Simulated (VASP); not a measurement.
# CeO (Pm-3m) in VASP: notebook

The runs below take CeO through single point, with LDA+U, PBEsol+U.

All numbers are computed with VASP 6.6.1; they aren't measurements. Logs are shortened: lines on timing, memory, paths and dates and some standing lists are left out, and cuts for length are marked.

### 1 The structure

The structure is cubic, space group Pm-3m (No. 221). The conventional cell has a = 2.888 Å, b = 2.888 Å, c = 2.888 Å, α = 90.00°, β = 90.00°, γ = 90.00°. Ce (site symmetry m-3m) is surrounded by 8 O at 2.50 Å. O (site symmetry m-3m) has 8 Ce at 2.50 Å as nearest neighbours.

The cell comes from a database or a generator and needn't be the stable form of this composition.

### 2 Single point, LDA+U, collinear spin, zero start

File INCAR:

```
PREC = Accurate
ENCUT = 520
EDIFF = 1E-7
ISMEAR = 0
SIGMA = 0.05
LREAL = False
LASPH = True
NELM = 120
ALGO = Normal
ISIF = 2
LWAVE = False
LCHARG = False
ISPIN = 2
MAGMOM = 0 0
LORBIT = 11
LMAXMIX = 6
LDAU = True
LDAUTYPE = 2
LDAUL = 3 -1
LDAUU = 2 0
LDAUJ = 0 0
LDAUPRINT = 1
GGA = CA
```

File KPOINTS:

```
regular mesh
0
Gamma
  7 7 7
```

File POSCAR:

```
CeO
1.0
    2.8880971600      0.0000000000      0.0000000000
    0.0000000000      2.8880971600      0.0000000000
    0.0000000000      0.0000000000      2.8880971600
Ce O
1 1
Direct
    0.0000000000      0.0000000000      0.0000000000
    0.5000000000      0.5000000000      0.5000000000
```

Potentials or basis: VASP PAW LDA potentials, release 64 (Ce, O).

The run is started by

```
cat potpaw_LDA.64/Ce/POTCAR potpaw_LDA.64/O/POTCAR > POTCAR
mpirun -np 1 vasp_std > vasp.out
```

OUTCAR:

```text
PREC = Accurate
   ENCUT = 520
   EDIFF = 1E-7
   ISMEAR = 0
   LREAL = False
   LASPH = True
   NELM = 120
   ISIF = 2
   ISPIN = 2
   LORBIT = 11
   GGA = CA

 ion  position               nearest neighbor table
   1  0.000  0.000  0.000-   2 2.50   2 2.50   2 2.50   2 2.50   2 2.50   2 2.50   2 2.50   2 2.50

   2  0.500  0.500  0.500-   1 2.50   1 2.50   1 2.50   1 2.50   1 2.50   1 2.50   1 2.50   1 2.50

  LATTYP: Found a simple cubic cell.
 ALAT       =     2.8880971600

  Lattice vectors:

 A1 = (   2.8880971600,   0.0000000000,   0.0000000000)
 A2 = (   0.0000000000,   2.8880971600,   0.0000000000)
 A3 = (   0.0000000000,   0.0000000000,   2.8880971600)

Analysis of symmetry for initial positions (statically):
=====================================================================
 Subroutine PRICEL returns:
 Original cell was already a primitive cell.

 Routine SETGRP: Setting up the symmetry group for a
 simple cubic supercell.

 Subroutine GETGRP returns: Found 48 space group operations
 (whereof 48 operations were pure point group operations)
 out of a pool of 48 trial point group operations.

The static configuration has the point symmetry O_h .

Analysis of symmetry for dynamics (positions and initial velocities):
=====================================================================
 Subroutine PRICEL returns:
 Original cell was already a primitive cell.

 Routine SETGRP: Setting up the symmetry group for a
 simple cubic supercell.

 Subroutine GETGRP returns: Found 48 space group operations
 (whereof 48 operations were pure point group operations)
 out of a pool of 48 trial point group operations.

The dynamic configuration has the point symmetry O_h .

Analysis of structural, dynamic, and magnetic symmetry:
=====================================================================
 Subroutine PRICEL returns:
 Original cell was already a primitive cell.

 Routine SETGRP: Setting up the symmetry group for a
 simple cubic supercell.

 Subroutine GETGRP returns: Found 48 space group operations
 (whereof 48 operations were pure point group operations)
 out of a pool of 48 trial point group operations.

The overall configuration has the point symmetry O_h .

 Subroutine INISYM returns: Found 48 space group operations
 (whereof 48 operations are pure point group operations),
 and found     1 'primitive' translations

----------------------------------------------------------------------------------------

                                     Primitive cell

  volume of cell :      24.0899

  direct lattice vectors                    reciprocal lattice vectors
     2.888097160  0.000000000  0.000000000     0.346248739  0.000000000  0.000000000
     0.000000000  2.888097160  0.000000000     0.000000000  0.346248739  0.000000000
     0.000000000  0.000000000  2.888097160     0.000000000  0.000000000  0.346248739

  length of vectors
     2.888097160  2.888097160  2.888097160     0.346248739  0.346248739  0.346248739

  position of ions in fractional coordinates (direct lattice)
     0.000000000  0.000000000  0.000000000
     0.500000000  0.500000000  0.500000000

  ion indices of the primitive-cell ions
   primitive index   ion index
                 1           1
                 2           2

----------------------------------------------------------------------------------------

 KPOINTS: regular mesh

Automatic generation of k-mesh.
 Grid dimensions read from file:
 generate k-points for:    7    7    7

 Generating k-lattice:

  Cartesian coordinates                     Fractional coordinates (reciprocal lattice)
     0.049464106  0.000000000  0.000000000     0.142857143  0.000000000  0.000000000
     0.000000000  0.049464106  0.000000000     0.000000000  0.142857143  0.000000000
     0.000000000  0.000000000  0.049464106     0.000000000  0.000000000  0.142857143

  Length of vectors
     0.049464106  0.049464106  0.049464106
[... 100 lines left out ...]

  energy without entropy =      -17.31227848  energy(sigma->0) =      -17.31506689

atom =   1  type =  1  l = 3

 onsite density matrix

spin component  1

  0.1018  0.0000  0.0377  0.0000 -0.0000  0.0000 -0.0000
  0.0000  0.0441 -0.0000 -0.0000 -0.0000 -0.0000 -0.0000
  0.0377 -0.0000  0.0823  0.0000 -0.0000  0.0000 -0.0000
  0.0000 -0.0000  0.0000  0.1310 -0.0000 -0.0000  0.0000
 -0.0000 -0.0000 -0.0000 -0.0000  0.0823  0.0000 -0.0377
  0.0000 -0.0000  0.0000 -0.0000  0.0000  0.0531  0.0000
 -0.0000 -0.0000 -0.0000  0.0000 -0.0377  0.0000  0.1018

spin component  2

  0.1018  0.0000  0.0377  0.0000 -0.0000  0.0000 -0.0000
  0.0000  0.0441 -0.0000 -0.0000 -0.0000 -0.0000 -0.0000
  0.0377 -0.0000  0.0823  0.0000 -0.0000  0.0000 -0.0000
  0.0000 -0.0000  0.0000  0.1310 -0.0000 -0.0000  0.0000
 -0.0000 -0.0000 -0.0000 -0.0000  0.0823  0.0000 -0.0377
  0.0000 -0.0000  0.0000 -0.0000  0.0000  0.0531  0.0000
 -0.0000 -0.0000 -0.0000  0.0000 -0.0377  0.0000  0.1018

 occupancies and eigenvectors

  o =  0.0441  v =  0.0000  0.0000  0.0000  0.0000  0.0000  0.0000  0.0000 -0.0000  1.0000  0.0000  0.0000  0.0000  0.0000  0.0000      0.0000  0.0000  0.0000  0.0000  0.0000  0.0000  0.0000  0.0000  0.0000  0.0000  0.0000  0.0000  0.0000  0.0000
  o =  0.0441  v = -0.0000  1.0000  0.0000  0.0000  0.0000  0.0000  0.0000  0.0000  0.0000  0.0000  0.0000  0.0000  0.0000  0.0000      0.0000  0.0000  0.0000  0.0000  0.0000  0.0000  0.0000  0.0000  0.0000  0.0000  0.0000  0.0000  0.0000  0.0000
  o =  0.0531  v =  0.0000  0.0000  0.0000  0.0000  0.0000  0.0000  0.0000 -0.0006  0.0000  0.0008 -0.0000  0.0038 -1.0000  0.0029      0.0000  0.0000  0.0000  0.0000  0.0000  0.0000  0.0000  0.0000  0.0000  0.0000  0.0000  0.0000  0.0000  0.0000
  o =  0.0531  v =  0.0000  0.0000  0.0000  0.0000  0.0000  0.0000  0.0000 -0.0320  0.0000  0.0413 -0.0000 -0.7895 -0.0047 -0.6115      0.0000  0.0000  0.0000  0.0000  0.0000  0.0000  0.0000  0.0000  0.0000  0.0000  0.0000  0.0000  0.0000  0.0000
  o =  0.0531  v =  0.0000  0.0000  0.0000  0.0000  0.0000  0.0000  0.0000 -0.6115 -0.0000  0.7895 -0.0000  0.0413  0.0013  0.0320      0.0000  0.0000  0.0000  0.0000  0.0000  0.0000  0.0000  0.0000  0.0000  0.0000  0.0000  0.0000  0.0000  0.0000
  o =  0.0531  v =  0.0317 -0.0000 -0.0410 -0.0000  0.7895 -0.0021  0.6115  0.0000  0.0000  0.0000  0.0000  0.0000  0.0000  0.0000      0.0000  0.0000  0.0000  0.0000  0.0000  0.0000  0.0000  0.0000  0.0000  0.0000  0.0000  0.0000  0.0000  0.0000
  o =  0.0531  v =  0.6115  0.0000 -0.7895  0.0000 -0.0410  0.0008 -0.0317  0.0000  0.0000  0.0000  0.0000  0.0000  0.0000  0.0000      0.0000  0.0000  0.0000  0.0000  0.0000  0.0000  0.0000  0.0000  0.0000  0.0000  0.0000  0.0000  0.0000  0.0000
  o =  0.0531  v =  0.0004  0.0000 -0.0005 -0.0000 -0.0017 -1.0000 -0.0013  0.0000  0.0000  0.0000  0.0000  0.0000  0.0000  0.0000      0.0000  0.0000  0.0000  0.0000  0.0000  0.0000  0.0000  0.0000  0.0000  0.0000  0.0000  0.0000  0.0000  0.0000
  o =  0.1310  v = -0.7904 -0.0000 -0.6123  0.0020  0.0109 -0.0000 -0.0141  0.0000  0.0000  0.0000  0.0000  0.0000  0.0000  0.0000      0.0000  0.0000  0.0000  0.0000  0.0000  0.0000  0.0000  0.0000  0.0000  0.0000  0.0000  0.0000  0.0000  0.0000
  o =  0.1310  v =  0.0141 -0.0000  0.0109  0.0020  0.6123  0.0000 -0.7904  0.0000  0.0000  0.0000  0.0000  0.0000  0.0000  0.0000      0.0000  0.0000  0.0000  0.0000  0.0000  0.0000  0.0000  0.0000  0.0000  0.0000  0.0000  0.0000  0.0000  0.0000
  o =  0.1310  v =  0.0016 -0.0000  0.0012  1.0000 -0.0013 -0.0000  0.0016  0.0000  0.0000  0.0000  0.0000  0.0000  0.0000  0.0000      0.0000  0.0000  0.0000  0.0000  0.0000  0.0000  0.0000  0.0000  0.0000  0.0000  0.0000  0.0000  0.0000  0.0000
  o =  0.1310  v =  0.0000  0.0000  0.0000  0.0000  0.0000  0.0000  0.0000 -0.7904 -0.0000 -0.6123  0.0015  0.0110 -0.0000 -0.0143      0.0000  0.0000  0.0000  0.0000  0.0000  0.0000  0.0000  0.0000  0.0000  0.0000  0.0000  0.0000  0.0000  0.0000
  o =  0.1310  v =  0.0000  0.0000  0.0000  0.0000  0.0000  0.0000  0.0000  0.0143  0.0000  0.0110  0.0011  0.6123  0.0000 -0.7904      0.0000  0.0000  0.0000  0.0000  0.0000  0.0000  0.0000  0.0000  0.0000  0.0000  0.0000  0.0000  0.0000  0.0000
  o =  0.1310  v =  0.0000  0.0000  0.0000  0.0000  0.0000  0.0000  0.0000  0.0012 -0.0000  0.0009  1.0000 -0.0007 -0.0000  0.0009      0.0000  0.0000  0.0000  0.0000  0.0000  0.0000  0.0000  0.0000  0.0000  0.0000  0.0000  0.0000  0.0000  0.0000

 number of electron      17.9999998 magnetization      -0.0001055

 Free energy of the ion-electron system (eV)
  ---------------------------------------------------
  ext. energy  EPLUGINS =         0.00000000
  ---------------------------------------------------
  free energy    TOTEN  =       -15.92159898 eV

  energy without entropy =      -15.91543296  energy(sigma->0) =      -15.91851597

 E-fermi :  13.5017     XC(G=0): -13.5637

 val. band max:       13.4862634234   @ k =   0.2857   0.0000   0.0000
 cond. band min:      13.5175092502   @ k =   0.4286   0.1429   0.0000
 fundamental gap:      0.0312458268
 Fermi energy:        13.5016634101

 spin component 1

 k-point     1 :       0.0000    0.0000    0.0000
  band No.  band energies     occupation
      1     -22.9052      1.00000
      2      -6.8013      1.00000
      3      -3.3452      1.00000
      4      -3.3452      1.00000
      5      -3.3452      1.00000
      6       8.9006      1.00000
      7       8.9006      1.00000
      8       8.9006      1.00000
      9      10.1361      1.00000
     10      10.1361      1.00000
     11      13.8745      0.00000
     12      13.8745      0.00000
[... 290 lines left out ...]
 k-point    20 :       0.4286    0.4286    0.4286
  band No.  band energies     occupation
      1     -20.6674      1.00000
      2      -6.6809      1.00000
      3      -5.9661      1.00000
      4      -5.9661      1.00000
      5      -5.8355      1.00000
      6       4.4154      1.00000
      7       4.4154      1.00000
      8       4.9557      1.00000
      9      14.0269      0.00000
     10      14.0269      0.00000
     11      14.0714      0.00000
     12      14.3329      0.00000
     13      14.6079      0.00000
 Fermi energy:        13.5016634101

 spin component 2

 k-point     1 :       0.0000    0.0000    0.0000
  band No.  band energies     occupation
      1     -22.9052      1.00000
      2      -6.8013      1.00000
      3      -3.3452      1.00000
      4      -3.3452      1.00000
      5      -3.3452      1.00000
      6       8.9006      1.00000
      7       8.9006      1.00000
      8       8.9006      1.00000
      9      10.1361      1.00000
     10      10.1361      1.00000
     11      13.8744      0.00000
     12      13.8744      0.00000
[... 291 lines left out ...]
  band No.  band energies     occupation
      1     -20.6675      1.00000
      2      -6.6809      1.00000
      3      -5.9662      1.00000
      4      -5.9662      1.00000
      5      -5.8355      1.00000
      6       4.4154      1.00000
      7       4.4154      1.00000
      8       4.9557      1.00000
      9      14.0267      0.00000
     10      14.0267      0.00000
     11      14.0712      0.00000
     12      14.3328      0.00000
     13      14.6076      0.00000

------------------------ aborting loop because EDIFF is reached ----------------------------------------

  FORCE on cell =-STRESS in cart. coord.  units (eV):
  Direction    XX          YY          ZZ          XY          YZ          ZX
  --------------------------------------------------------------------------------------
  -------------------------------------------------------------------------------------
  Total        4.5732319      4.5732319      4.5732319      0.0000000      0.0000000      0.0000000
  in kB      304.1574127    304.1574127    304.1574127      0.0000000      0.0000000      0.0000000
  external PRESSURE =     304.1574127 kB  Pullay stress =       0.0000000 kB

 VOLUME and BASIS-vectors are now :
 -----------------------------------------------------------------------------
  energy-cutoff  :      520.00
  volume of cell :       24.09
      direct lattice vectors                 reciprocal lattice vectors
     2.888097160  0.000000000  0.000000000     0.346248739  0.000000000  0.000000000
     0.000000000  2.888097160  0.000000000     0.000000000  0.346248739  0.000000000
     0.000000000  0.000000000  2.888097160     0.000000000  0.000000000  0.346248739

 POSITION                                       TOTAL-FORCE (eV/Angst)
 -----------------------------------------------------------------------------------
      0.00000      0.00000      0.00000         0.000000      0.000000      0.000000
      1.44405      1.44405      1.44405         0.000000      0.000000      0.000000
 -----------------------------------------------------------------------------------
    total drift:                                0.000000      0.000000     -0.000000

  FREE ENERGIE OF THE ION-ELECTRON SYSTEM (eV)
  ---------------------------------------------------
  free  energy   TOTEN  =       -15.9215989821 eV

  energy  without entropy=      -15.9154329607  energy(sigma->0) =      -15.91851597

 total charge

# of ion       s       p       d       f       tot
--------------------------------------------------
    1        2.025   5.690   1.428   1.179  10.323
    2        1.557   3.454   0.000   0.000   5.011
--------------------------------------------------
tot          3.582   9.144   1.428   1.179  15.334

 magnetization (x)

# of ion       s       p       d       f       tot
--------------------------------------------------
    1        0.000  -0.000  -0.000  -0.000  -0.000
    2       -0.000   0.000   0.000   0.000  -0.000
--------------------------------------------------
tot          0.000  -0.000  -0.000  -0.000  -0.000
```

Wall time 14 s (1 thread of AMD EPYC 9R45 (Zen 5), shared host); peak memory 0.12 GiB.

What came out:

```yaml
Free_energy: -15.9216 eV
Pressure: 30.4 GPa
Band_gap_on_the_k_mesh: none (metal or under the smearing width)
Net_moment: 0.00 μB per cell
Valence_electrons_inside_the_program's_atomic_spheres: Ce 10.32; O 5.01
```

Eigenvalues of the final occupation matrices:
```csv
site,spin,trace,eigenvalues
site 1 f,1,0.60,0.04 0.05 0.05 0.05 0.13 0.13 0.13
site 1 f,2,0.60,0.04 0.05 0.05 0.05 0.13 0.13 0.13
```

Caveat: the magnetic or orbital state may not be the lowest; the pressure on the cell as given is tens of GPa; spin-orbit coupling is left out, which moves the levels of the heavy elements.

### 3 Single point, LDA+U, collinear spin, random start

File INCAR:

```
PREC = Accurate
ENCUT = 520
EDIFF = 1E-6
ISMEAR = 0
SIGMA = 0.05
LREAL = F
LASPH = T
NELM = 120
ALGO = Fast
ISIF = 2
LWAVE = F
LCHARG = F
ISPIN = 2
MAGMOM = -0.48 0
LORBIT = 11
LMAXMIX = 6
LDAU = T
LDAUTYPE = 2
LDAUL = 3 -1
LDAUU = 2 0
LDAUJ = 0 0
LDAUPRINT = 1
GGA = CA
```

File KPOINTS:

```
Automatic mesh
0
Gamma
  7 7 7
```

POSCAR is that of step 2.

Potentials or basis: VASP PAW LDA potentials, release 64 (Ce, O).

The run is started by

```
cat potpaw_LDA.64/Ce/POTCAR potpaw_LDA.64/O/POTCAR > POTCAR
mpirun -np 1 vasp_std > vasp.out
```

Run time: 28 s. Hardware: 1 thread of AMD EPYC 9R45 (Zen 5), shared host; peak memory 0.12 GiB.

It converged, with:

- Free energy: -15.9216 eV
- Pressure: 30.4 GPa
- Band gap on the k mesh: none (metal or under the smearing width)
- Net moment: 0.00 μB per cell
- Valence electrons inside the program's atomic spheres: Ce 10.32; O 5.01

Levels at points of the mesh, in eV from the Fermi level:
Spin up:
```
           k point  band 7  band 8  band 9  band 10  band 11  band 12
(0.00, 0.00, 0.00)   -4.60   -4.60   -3.37    -3.37     0.37     0.37
```
Spin down:
```csv
k point,band 7,band 8,band 9,band 10,band 11,band 12
"(0.00, 0.00, 0.00)",-4.60,-4.60,-3.37,-3.37,0.37,0.37
```

Eigenvalues of the final occupation matrices:
```
    site  spin  trace                         eigenvalues
site 1 f     1   0.60  0.04 0.05 0.05 0.05 0.13 0.13 0.13
site 1 f     2   0.60  0.04 0.05 0.05 0.05 0.13 0.13 0.13
```

Caveat: the magnetic or orbital state may not be the lowest; the pressure on the cell as given is tens of GPa; spin-orbit coupling is left out, which moves the levels of the heavy elements. The state reached can hang on the start; a lower one may exist.

(Continued in part 2 of 2.)
